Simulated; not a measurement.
# LaNi2Si2 (ThCr2Si2 type): the equilibrium volume, part 2 of 3

At what volume is LaNi2Si2 (ThCr2Si2 type) free of pressure?

DFT r²SCAN, scalar-relativistic, plane waves, PAW (the target; the first runs use scalar-relativistic PBE). The steps go on from the part before.

**3. First run at r²SCAN**

Input file input.yaml:

```yaml
crystal:
  lattice:
    - [-2.0538654317, 2.0538654317, 4.8689820091]
    - [2.0538654317, -2.0538654317, 4.8689820091]
    - [2.0538654317, 2.0538654317, -4.8689820091]
  atoms:
    - { symbol: La, position: [0.0, 0.0, 0.0] }
    - { symbol: Ni, position: [0.75, 0.25, 0.5], spin: 0.8 }
    - { symbol: Ni, position: [0.25, 0.75, 0.5], spin: 0.8 }
    - { symbol: Si, position: [0.3672081698, 0.3672081698, 0.0] }
    - { symbol: Si, position: [0.6327918302, 0.6327918302, 0.0] }
basis:
  ecutwfc: 500
  ecutrho_ratio: 4
kpoints:
  mp_grid: { grid: [10, 10, 10] }
hamiltonian:
  xc: r2scan
scf:
  occupations: { method: gaussian, width: 0.05 }
output:
  forces: true
  stress: true
  eigenvalues: true
  populations: true
magnetization:
  spin_polarized: true
relax:
  f_tol: 0.02
  max_steps: 40
  cell: { stress_tol: 0.2, fix: [volume] }
```

The run is started by

```
> dft run input.yaml --threads 4 --pin off --max-ram 8192MiB --backend cpu --events-out ev --progress --plain --runs-dir out
```

The log of the run:

```text
Warning: RAYON_NUM_THREADS=4 ignored (pool sized by the plan → 4); use --threads N
La: projections on atomic orbitals take those of the free atom [Kr 4d10] 4f0 5s2 5p6 5d1 6s2, of charge +0.00 (hamiltonian.pseudopotentials.projection_atoms); the dataset's partial waves leave at most 1.9e-5 of an orbital's norm unspanned inside its sphere
Engine: dft, aarch64-unknown-linux-gnu
Pseudopotentials: kind: paw
Pseudopotential: La, paw, valence charge 11, recommended cutoff 500 eV (meta_gga), La.paw
Pseudopotential: Ni, paw, valence charge 18, recommended cutoff 500 eV (meta_gga), Ni.paw
Pseudopotential: Si, paw, valence charge 4, recommended cutoff 500 eV (meta_gga), Si.paw
Functional definition: r2SCAN
  parameter k0 = 0.174
  parameter k1 = 0.065
  parameter a1 = 4.9479
  exchange = r2scan_x(k0 = k0, k1 = k1, a1 = a1)
  correlation = r2scan_c
Crystal: 5 atoms, lattice volume = 82.157 Å³
Basis set: ecut = 500 eV, 2097 PW (Γ), exchange–correlation on 180×180×180 points (64 copies of the dense FFT grid, shifted against one another)
Bands: 34, of which v1, the nominal top of the filled ones, is band 28 counted from 1 (27 counted from 0)
Symmetry: 16 space group operations
Space group: I4/mmm (ITA 139), of the structure as read, at distance tolerance 4.3e-5 Å
Magnetic group: BNS 139.531 (UNI 1191), of the structure as read, at distance tolerance 4.3e-5 Å
k-points: 102 of 1000
Non-local potential: La, projectors of the file, l = 0: 3, l = 1: 2, l = 2: 2, l = 3: 3
Non-local potential: Ni, projectors of the file, l = 0: 3, l = 1: 2, l = 2: 3, l = 3: 1
Non-local potential: Si, projectors of the file, l = 0: 2, l = 1: 2, l = 2: 2
PAW form: soft (Blöchl's): semilocal exchange-correlation on the pseudo side does not see the compensation charge
PAW frozen core: La, regenerated for the run's functional (the file was generated under x = pbe(κ = 0.804, μ = 0.2195149727645171), c = pbe(β = 0.06672455060314922))
PAW frozen core: Ni, regenerated for the run's functional (the file was generated under x = pbe(κ = 0.804, μ = 0.2195149727645171), c = pbe(β = 0.06672455060314922))
PAW frozen core: Si, regenerated for the run's functional (the file was generated under x = pbe(κ = 0.804, μ = 0.2195149727645171), c = pbe(β = 0.06672455060314922))
PAW one-centre angular grid: La, 974 points (default); XC on 160 Gauss nodes
PAW one-centre angular grid: Ni, 590 points (default); XC on 160 Gauss nodes
PAW one-centre angular grid: Si, 302 points (default); XC on 160 Gauss nodes
Initial density: superposition of atomic densities (chi_scale 0.1, normalization cell, long waves kept (reshape's long-wave potential 0.00 eV rms))
Starting moments: Σ|m| = 1.6 μB on 2 of 5 sites
Initial wavefunctions: pseudopotential atomic-orbital guess
Functional: x = r2scan, c = r2scan; τ floored in thin density (d = 2e-4 eV/Å³)
SCF iter   1: F=—  HF=-19237.861283 eV  |F-HF|=—  |Δ(HF+E_count)|=         —  Δρ=7.85e-2 (↑5.66e-2 ↓7.85e-2)  dr2=1.18e1  dr2_τ=1.86e-2  dr2_m=1.86e-1  M=1.648 μB ∫|m|=1.822 μB  β_m=1.00  ethr=3.10e-3  ⟨swp⟩=6.1  Hψ=28874  notcnv=0
Mixer restart at iter 1: flushing history
preconditioner: auto → Kerker (q_TF=auto, 2.552 Å⁻¹)  [metal: Δε(μ)=0.006 eV  Ē_g=7.520 eV  σ=0.050 eV  W_gap=0.07  n_scr=30 (ndim 8)  ℏωp=24.9 eV  f_vac=0.000  D(μ)=2.54/eV (n_scr^D=14)]
spin=Collinear: Kerker preconditioning applied to the charge; magnetization (m = ρ↑ − ρ↓) channel mixes plain (no charge-response kernel on spin).
SCF iter   2: F=—  HF=-19234.064168 eV  |F-HF|=—  |Δ(HF+E_count)|=    3.80e0  Δρ=2.23e-2 (↑1.80e-2 ↓2.23e-2)  dr2=6.01e-1  dr2_τ=9.52e-3  dr2_m=8.66e-3  M=1.580 μB ∫|m|=1.745 μB  β_m=1.00  ethr=3.10e-3  ⟨swp⟩=3.4  Hψ=16171  notcnv=0  defer=381  κ⁻¹=1.0e0(r=1)
SCF iter   3: F=—  HF=-19235.154651 eV  |F-HF|=—  |Δ(HF+E_count)|=    1.09e0  Δρ=1.40e-2 (↑1.14e-2 ↓1.40e-2)  dr2=2.91e-1  dr2_τ=1.22e-3  dr2_m=2.84e-3  M=1.560 μB ∫|m|=1.733 μB  β_m=1.00  ethr=1.09e-3  ⟨swp⟩=2.6  Hψ=12393  notcnv=0  defer=313  κ⁻¹=3.7e-3(r=2)
SCF iter   4: F=—  HF=-19236.601934 eV  |F-HF|=—  |Δ(HF+E_count)|=         —  Δρ=2.08e-2 (↑6.09e-3 ↓2.08e-2)  dr2=4.21e-1  dr2_τ=9.01e-4  dr2_m=7.31e-2  M=1.311 μB ∫|m|=1.493 μB  β_m=1.00  ethr=5.29e-4  ⟨swp⟩=3.1  Hψ=14313  notcnv=0  defer=313
Mixer restart at iter 4: flushing history
SCF iter   5: F=—  HF=-19236.848683 eV  |F-HF|=—  |Δ(HF+E_count)|=   2.47e-1  Δρ=1.27e-2 (↑4.57e-3 ↓1.27e-2)  dr2=2.56e-1  dr2_τ=7.95e-4  dr2_m=2.08e-2  M=1.196 μB ∫|m|=1.369 μB  β_m=1.00  ethr=5.29e-4  ⟨swp⟩=2.8  Hψ=13495  notcnv=0  defer=330  κ⁻¹=1.0e0(r=1)
SCF iter   6: F=—  HF=-19237.089041 eV  |F-HF|=—  |Δ(HF+E_count)|=   2.40e-1  Δρ=1.02e-2 (↑4.11e-3 ↓1.02e-2)  dr2=1.75e-1  dr2_τ=1.95e-4  dr2_m=1.43e-2  M=0.887 μB ∫|m|=1.038 μB  β_m=1.00  ethr=4.65e-4  ⟨swp⟩=3.3  Hψ=13573  notcnv=0  defer=332  κ⁻¹=1.4e-1(r=2)
SCF iter   7: F=—  HF=-19237.098911 eV  |F-HF|=—  |Δ(HF+E_count)|=   9.87e-3  Δρ=9.02e-3 (↑4.31e-3 ↓9.02e-3)  dr2=1.50e-1  dr2_τ=1.77e-4  dr2_m=1.03e-2  M=0.851 μB ∫|m|=0.995 μB  β_m=1.00  ethr=3.19e-4  ⟨swp⟩=2.1  Hψ=8837  notcnv=0  defer=339  κ⁻¹=3.5e-3(r=3)
SCF iter   8: F=—  HF=-19237.239409 eV  |F-HF|=—  |Δ(HF+E_count)|=   1.40e-1  Δρ=9.31e-3 (↑6.22e-3 ↓9.31e-3)  dr2=1.83e-2  dr2_τ=2.53e-4  dr2_m=4.41e-2  M=0.628 μB ∫|m|=0.712 μB  β_m=1.00  ethr=2.73e-4  ⟨swp⟩=3.2  Hψ=14467  notcnv=0  defer=338  κ⁻¹=3.7e-4(r=4)
SCF iter   9: F=—  HF=-19237.234514 eV  |F-HF|=—  |Δ(HF+E_count)|=   4.90e-3  Δρ=8.14e-3 (↑4.88e-3 ↓8.14e-3)  dr2=1.87e-2  dr2_τ=1.84e-4  dr2_m=3.07e-2  M=0.624 μB ∫|m|=0.709 μB  β_m=1.00  ethr=3.33e-5  ⟨swp⟩=1.2  Hψ=8287  notcnv=0  defer=339  κ⁻¹=2.2e-4(r=5)
SCF iter  10: F=—  HF=-19237.248627 eV  |F-HF|=—  |Δ(HF+E_count)|=   1.41e-2  Δρ=2.40e-3 (↑2.40e-3 ↓1.38e-3)  dr2=2.81e-3  dr2_τ=1.50e-5  dr2_m=2.09e-3  M=0.361 μB ∫|m|=0.420 μB  β_m=1.00  ethr=3.33e-5  ⟨swp⟩=2.8  Hψ=13944  notcnv=0  defer=355  κ⁻¹=1.3e-4(r=6)
SCF iter  11: F=—  HF=-19237.243041 eV  |F-HF|=—  |Δ(HF+E_count)|=   5.59e-3  Δρ=8.28e-4 (↑5.56e-4 ↓8.28e-4)  dr2=4.91e-4  dr2_τ=5.85e-6  dr2_m=1.68e-4  M=0.303 μB ∫|m|=0.358 μB  β_m=1.00  ethr=5.10e-6  ⟨swp⟩=2.1  Hψ=13577  notcnv=0  defer=349  κ⁻¹=7.1e-5(r=7)
SCF iter  12: F=—  HF=-19237.255353 eV  |F-HF|=—  |Δ(HF+E_count)|=   1.23e-2  Δρ=1.03e-3 (↑8.63e-4 ↓1.03e-3)  dr2=1.25e-4  dr2_τ=2.22e-6  dr2_m=6.09e-4  M=0.219 μB ∫|m|=0.259 μB  β_m=1.00  ethr=8.93e-7  ⟨swp⟩=2.0  Hψ=13171  notcnv=0  defer=351  κ⁻¹=4.1e-5(r=8)
SCF iter  13: F=—  HF=-19237.259539 eV  |F-HF|=—  |Δ(HF+E_count)|=   4.19e-3  Δρ=1.02e-3 (↑6.65e-4 ↓1.02e-3)  dr2=1.24e-4  dr2_τ=1.42e-6  dr2_m=5.22e-4  M=0.163 μB ∫|m|=0.192 μB  β_m=1.00  ethr=2.28e-7  ⟨swp⟩=2.2  Hψ=12862  notcnv=0  defer=349  κ⁻¹=2.5e-5(r=8)
SCF iter  14: F=—  HF=-19237.262424 eV  |F-HF|=—  |Δ(HF+E_count)|=   2.89e-3  Δρ=7.59e-4 (↑7.30e-4 ↓7.59e-4)  dr2=2.10e-5  dr2_τ=1.25e-6  dr2_m=4.13e-4  M=0.116 μB ∫|m|=0.137 μB  β_m=1.00  ethr=2.25e-7  ⟨swp⟩=2.1  Hψ=12740  notcnv=0  defer=347  κ⁻¹=2.5e-5(r=8)
SCF iter  15: F=—  HF=-19237.263406 eV  |F-HF|=—  |Δ(HF+E_count)|=   9.82e-4  Δρ=5.07e-4 (↑5.07e-4 ↓4.03e-4)  dr2=1.86e-5  dr2_τ=4.03e-7  dr2_m=1.54e-4  M=0.085 μB ∫|m|=0.101 μB  β_m=1.00  ethr=3.82e-8  ⟨swp⟩=3.0  Hψ=13656  notcnv=0  defer=347  κ⁻¹=1.9e-5(r=8)
SCF iter  16: F=—  HF=-19237.264939 eV  |F-HF|=—  |Δ(HF+E_count)|=   1.53e-3  Δρ=3.33e-4 (↑3.33e-4 ↓1.55e-4)  dr2=2.17e-5  dr2_τ=1.13e-7  dr2_m=4.41e-5  M=0.042 μB ∫|m|=0.051 μB  β_m=1.00  ethr=3.38e-8  ⟨swp⟩=3.0  Hψ=14930  notcnv=0  defer=347  κ⁻¹=3.0e-5(r=8)
SCF iter  17: F=—  HF=-19237.265100 eV  |F-HF|=—  |Δ(HF+E_count)|=   1.61e-4  Δρ=2.05e-4 (↑1.65e-4 ↓2.05e-4)  dr2=1.42e-6  dr2_τ=5.66e-8  dr2_m=2.55e-5  M=0.034 μB ∫|m|=0.041 μB  β_m=1.00  ethr=3.38e-8  ⟨swp⟩=2.0  Hψ=12611  notcnv=0  defer=346  κ⁻¹=7.9e-6(r=8)
SCF iter  18: F=—  HF=-19237.265302 eV  |F-HF|=—  |Δ(HF+E_count)|=   2.03e-4  Δρ=1.02e-4 (↑9.81e-5 ↓1.02e-4)  dr2=2.76e-7  dr2_τ=1.88e-8  dr2_m=7.38e-6  M=0.020 μB ∫|m|=0.025 μB  β_m=1.00  ethr=2.58e-9  ⟨swp⟩=3.0  Hψ=15549  notcnv=0  defer=346  κ⁻¹=4.7e-5(r=8)
SCF iter  19: F=—  HF=-19237.265331 eV  |F-HF|=—  |Δ(HF+E_count)|=   2.89e-5  Δρ=1.16e-4 (↑7.41e-5 ↓1.16e-4)  dr2=1.13e-6  dr2_τ=1.57e-8  dr2_m=6.75e-6  M=0.018 μB ∫|m|=0.022 μB  β_m=1.00  ethr=5.03e-10  ⟨swp⟩=2.5  Hψ=13184  notcnv=0  defer=346  κ⁻¹=2.3e-5(r=8)
SCF iter  20: F=—  HF=-19237.265434 eV  |F-HF|=—  |Δ(HF+E_count)|=   1.03e-4  Δρ=4.01e-5 (↑2.85e-5 ↓4.01e-5)  dr2=1.36e-7  dr2_τ=3.96e-9  dr2_m=8.72e-7  M=0.004 μB ∫|m|=0.005 μB  β_m=0.50  ethr=5.03e-10  ⟨swp⟩=3.3  Hψ=18359  notcnv=0  defer=346  κ⁻¹=1.6e-5(r=8)
SCF iter  21: F=—  HF=-19237.265437 eV  |F-HF|=—  |Δ(HF+E_count)|=   2.70e-6  Δρ=1.06e-5 (↑1.06e-5 ↓6.72e-6)  dr2=1.49e-7  dr2_τ=5.12e-10  dr2_m=7.67e-9  M=0.000 μB ∫|m|=0.000 μB  β_m=1.00  ethr=2.48e-10  ⟨swp⟩=3.1  Hψ=14655  notcnv=0  defer=346  κ⁻¹=4.0e-5(r=8)
SCF iter  22: F=—  HF=-19237.265437 eV  |F-HF|=—  |Δ(HF+E_count)|=   8.55e-8  Δρ=6.40e-6 (↑4.83e-6 ↓6.40e-6)  dr2=7.73e-9  dr2_τ=1.23e-10  dr2_m=2.09e-8  M=0.001 μB ∫|m|=0.001 μB  β_m=0.39  ethr=2.48e-10  ⟨swp⟩=2.0  Hψ=10119  notcnv=0  defer=346  κ⁻¹=1.7e-5(r=8)
SCF iter  23: F=—  HF=-19237.265437 eV  |F-HF|=—  |Δ(HF+E_count)|=   2.49e-7  Δρ=1.64e-6 (↑1.50e-6 ↓1.64e-6)  dr2=2.39e-9  dr2_τ=2.89e-11  dr2_m=7.83e-10  M=0.000 μB ∫|m|=0.000 μB  β_m=0.30  ethr=1.41e-11  ⟨swp⟩=3.0  Hψ=14133  notcnv=0  defer=346  κ⁻¹=1.4e-5(r=8)
SCF iter  24: F=—  HF=-19237.265437 eV  |F-HF|=—  |Δ(HF+E_count)|=   3.28e-8  Δρ=1.45e-6 (↑1.45e-6 ↓1.16e-6)  dr2=1.09e-9  dr2_τ=1.71e-11  dr2_m=8.77e-10  M=0.000 μB ∫|m|=0.000 μB  β_m=1.00  ethr=4.35e-12  ⟨swp⟩=2.0  Hψ=12589  notcnv=0  defer=346  κ⁻¹=1.6e-6(r=8)
SCF iter  25: F=—  HF=-19237.265437 eV  |F-HF|=—  |Δ(HF+E_count)|=   7.00e-9  Δρ=1.82e-6 (↑1.82e-6 ↓9.60e-7)  dr2=7.69e-10  dr2_τ=4.68e-12  dr2_m=1.41e-9  M=-0.000 μB ∫|m|=0.000 μB  β_m=1.00  ethr=1.98e-12  ⟨swp⟩=3.0  Hψ=18178  notcnv=0  defer=346  κ⁻¹=3.6e-5(r=8)
SCF iter  26: F=—  HF=-19237.265437 eV  |F-HF|=—  |Δ(HF+E_count)|=   1.88e-8  Δρ=3.87e-7 (↑3.87e-7 ↓2.94e-7)  dr2=5.39e-11  dr2_τ=7.00e-13  dr2_m=6.81e-11  M=-0.000 μB ∫|m|=0.000 μB  β_m=0.57  ethr=1.40e-12  ⟨swp⟩=3.0  Hψ=13693  notcnv=0  defer=346  κ⁻¹=4.2e-6(r=8)
SCF iter  27: F=-19237.265437 eV  HF=-19237.265437 eV  |F-HF|=1.09e-10  |Δ(HF+E_count)|=   1.72e-9  Δρ=4.42e-7 (↑4.42e-7 ↓2.41e-7)  dr2=3.33e-10  dr2_τ=7.70e-13  dr2_m=1.24e-11  M=-0.000 μB ∫|m|=0.000 μB  ethr=1.00e-12  ⟨swp⟩=8.2  Hψ=26688  notcnv=0
WARN: the starting moments were not kept: the SCF closed with an absolute magnetisation of 2.1e-5 μB, where they sum to 1.6 μB in size (2 sites). That is at most 0.1 of that sum. Measured as dr2_m measures the in/out step, that magnetisation stands 4.5e-10 eV from none, at or under the dr2_threshold of 1.0e-7 eV: it is no larger than a step whose dr2_m would equal this threshold. The system may hold no moment; this SCF shows only that its start led to no more than that. To try another start: raise the starting moments (crystal.atoms[].spin, magnetization.per_species, magnetization.initial_magnetization, or on a non-collinear deck that types none of these the spinor_matrix: blocks that start its atoms; where the total moment is fixed, keep their sum and leave initial_magnetization as it is; typed ones take the place of any that the run laid by itself, positive ones on a crystal's lanthanoids without a Hubbard term where scf.initial_density.shell_occupations: [] is typed) or, if the notice of its spin-set hold's release reads "site moments contracting" or "site moments show no strong build", lengthen the hold (scf.mixing.spin_hold: { on: { confirm: 4 } }). Each may lead to a state that holds a moment. A second SCF, from the converged charge density, with the starting moments and any scf.initial_density.shell_occupations laid on it anew, would have followed, and was not run: the deck does not ask for one (magnetization.retry_lost_moments is false, the default). To let it run, set magnetization.retry_lost_moments: true and run the deck again, where that key's refused combinations let it; where memory then withholds it, that run's warning says so.
SCF 1 converged in 27 iterations: F = -19237.265437 eV  dr2 = 3.33e-10
relax step   1: F+E_penalty+E_count = -19237.26543725 eV  Δ(F+E_penalty+E_count) = +0.000e0 eV  max|allowed force component| = 2.340e-1 eV/Å  Δτ_max = 0.0000 Å  P = -1.596 GPa  Ω = 82.157 Å³  fix = [volume]  reactions: volume -1.596 GPa  (27 SCF iters, dr2 threshold 1.00e-7 eV, accepted)
[... 18 lines left out ...]
relax step   2: F+E_penalty+E_count = -19237.27003553 eV  Δ(F+E_penalty+E_count) = -4.598e-3 eV  max|allowed force component| = 1.223e-1 eV/Å  Δτ_max = 0.0128 Å  P = -1.439 GPa  Ω = 82.157 Å³  fix = [volume]  reactions: volume -1.439 GPa  (10 SCF iters, dr2 threshold 5.00e-7 eV, accepted)
[... 14 lines left out ...]
relax step   3: F+E_penalty+E_count = -19237.27207480 eV  Δ(F+E_penalty+E_count) = -2.039e-3 eV  max|allowed force component| = 2.468e-2 eV/Å  Δτ_max = 0.0126 Å  P = -1.209 GPa  Ω = 82.157 Å³  energy of the carried Pulay correction = +1.347e-17 eV  fix = [volume]  reactions: volume -1.209 GPa  (9 SCF iters, dr2 threshold 5.00e-7 eV, accepted)
[... 15 lines left out ...]
relax step   4: F+E_penalty+E_count = -19237.27227898 eV  Δ(F+E_penalty+E_count) = -2.042e-4 eV  max|allowed force component| = 1.236e-3 eV/Å  Δτ_max = 0.0035 Å  P = -1.124 GPa  Ω = 82.157 Å³  energy of the carried Pulay correction = +2.693e-17 eV  fix = [volume]  reactions: volume -1.124 GPa  (10 SCF iters, dr2 threshold 3.81e-8 eV, accepted)
[... 21 lines left out ...]
relax step   5: F+E_penalty+E_count = -19237.27227299 eV  Δ(F+E_penalty+E_count) = +5.996e-6 eV  max|allowed force component| = 1.273e-3 eV/Å  Δτ_max = 0.0000 Å  P = -1.124 GPa  Ω = 82.157 Å³  fix = [volume]  reactions: volume -1.124 GPa  stress off target by 1.43e-2 GPa on what of the cell is left free  SCF on the basis re-selected at this cell (its energy is not comparable with the rows above)  (15 SCF iters)
basis re-selected at this cell: Δ(F+E_penalty+E_count) = +5.996e-6 eV, ΔP = +0.000 GPa vs the last step (what re-selecting the basis moved, of the pressure what is left beyond the Pulay correction that the steps carried, after the strain that the cell walked since its last selection, with what the two solves' SCF thresholds leave and, on support functions, any second-order correction that the steps lacked; it is no measure of the basis error at this ecutwfc). This SCF's stress stands 1.43e-2 GPa from its target on what of the cell is left free (relax.cell.stress_tol is 2.00e-1 GPa) and its largest allowed force component is 1.27e-3 eV/Å (relax.f_tol is 2.00e-2 eV/Å): within both
SCF converged after 15 iterations
Stability not checked: this state was not tested for a lower state beside it, because the mixer in use, unlike msr1, does not test its closes by its own steps (another_mixer; see scf.mixing.algorithm and scf.lower_state_search)
Magnetization: 0.0000 μB (27.5000 up, 27.5000 down)
Absolute magnetization: 0.0000 μB (∫|ρ↑−ρ↓|, with the PAW one-centre terms)
Spin contamination: 0.0000 ħ² per cell (⟨S²⟩ above its minimum at these occupations)
Per-site moments (μB) at R_I (Å): [(1.9651148465118317e-7, 1.3131602973497822), (2.8034694907054734e-6, 0.9637188699636007), (2.8034694908487283e-6, 0.9637188699636007), (1.4213055023557185e-7, 0.9637188699636007), (1.421305502669636e-7, 0.9637188699636011)]
Free energy (F): -19237.272273 eV
Harris-Foulkes:  -19237.272273 eV  (|F-HF|=7.28e-12)
Internal energy: -19237.267530 eV  (E = F + TS)
E sigma→0 (E₀):  -19237.269902 eV
Entropy (-TS):   -0.004743 eV (-0.949 meV/atom)
Fermi energy:    13.110218 eV
--- Per-component energies (eV) ---
  E_band       = -757.064889
  E_kinetic    = 844.998845
  E_local      = -10248.635042  (includes V_loc(G=0)·N_el)
  E_nonlocal   = 1424.603991
  E_hartree    = 4443.110312
  E_xc         = -395.812929
  E_vxc        = -498.824408  (∫ρ·V_xc dr)
  E_paw        = -9768.028718  (= ΣΔE_a)
  E_vpaw       = -1195.390919  (= ΣTr[D̂ρ^β])
  E_aug_tail   = 0.000499  (compensation charges beyond the density's cutoff)
  E_vtau       = 29.961168  (kinetic-family band-sum trace: ∫τ·v_τ [+ j·A + Jᵃ·Aᵃ] dr)
  E_ewald      = -5536.819997
  E_core_change = -0.684491  (= ΣΔE_core)
  E_smearing   = -0.004743  (= −TS)
  E_closure    = 0.000000  (closes the sum)
  Σ components = -19237.272273   (vs F -19237.272273, Δ=0.00e0)
--- Forces (eV/Å), atoms counted from 1 ---
  atom   1  La    -0.00000000     0.00000000     0.00000000
  atom   2  Ni    -0.00000000     0.00000000     0.00000000
  atom   3  Ni     0.00000000     0.00000000     0.00000000
  atom   4  Si     0.00000000    -0.00000000    -0.00127307
  atom   5  Si     0.00000000    -0.00000000     0.00127307
  max |Σ_I F_I| component: 2.08e-17 eV/Å
--- Stress (GPa, compression-positive) ---
       -1.130723       0.000000       0.000000
        0.000000      -1.130723       0.000000
       -0.000000       0.000000      -1.109290
  P = ⅓ Tr σ = -1.1236 GPa (-11.236 kbar)
--- Band table (eV; the first three rows and the last of 204) ---
  k-point 0 ↑: bands = ["-93.7031", "-93.7005", "-52.6339", "-52.6339", "-52.6336", "-52.6299", "-52.6143", "-52.6143", "-19.9384", "-3.4037", "-3.1873", "-3.1873", "2.2909", "6.3797", "7.7200", "9.9934", "9.9934", "10.1870", "10.5878", "10.5878", "11.2024", "11.2912", "11.6426", "11.7162", "11.7162", "11.7446", "12.2347", "12.6946", "14.6850", "14.6850", "15.1889", "16.2830", "16.4651", "16.4651"]
[... 3 lines left out ...]
--- Relaxed structure (4 steps of the walk, 4 accepted, 1 SCFs on fresh bases) ---
  F+E_penalty+E_count = -19237.27227299 eV   max|allowed force component| = 1.273e-3 eV/Å   (the final SCF, on the basis selected at the relaxed cell)
  cell:  # Å, volume = 82.1565 Å³
    - [-2.0553431368062625, 2.0553431368062625, 4.861983340093003]
    - [2.0553431368062625, -2.0553431368062625, 4.861983340093003]
    - [2.0553431368062625, 2.0553431368062625, -4.861983340093003]
  atoms:
    - { symbol: La, position: [2.672103952224492e-20, 2.672103952224479e-20, -1.1838587461771174e-34] }
    - { symbol: Ni, position: [0.7499999999999999, 0.25, 0.5] }
    - { symbol: Ni, position: [0.25, 0.7499999999999999, 0.5] }
    - { symbol: Si, position: [0.36422999378338405, 0.36422999378338405, -8.273656224960128e-35] }
    - { symbol: Si, position: [0.6357700062166157, 0.6357700062166157, -9.553512126211144e-35] }
--- Löwdin populations: 5 sites ---
  site symbol       q [e]    m [muB]
     0     La     10.9097     0.0000
     1     Ni     17.4730     0.0000
     2     Ni     17.4730     0.0000
     3     Si      4.3437     0.0000
     4     Si      4.3437     0.0000
  spilling = 0.008310 (of n_electrons = 55.000000)
```

Wall time 3 min (4 threads of Arm Neoverse V2, shared host); peak memory 1.3 GiB.

How the relaxation went:

```csv
step,energy from step 1 (meV/atom),largest force component (eV/Å),pressure (GPa),volume (Å³/atom)
1,0.0,0.234,-1.60,16.431
2,-0.9,0.122,-1.44,16.431
3,-1.3,0.025,-1.21,16.431
4,-1.4,0.001,-1.12,16.431
5,-1.4,0.001,-1.12,16.431
```

Step 1 is the start. Step 5 repeats the geometry before it on a plane-wave basis chosen anew for the final cell, which leaves the energy as it was.

Read off: volume 16.431 Å³/atom, pressure -1.12 GPa, no gap, no moment left.

(Part 2 of 3 ends here.)
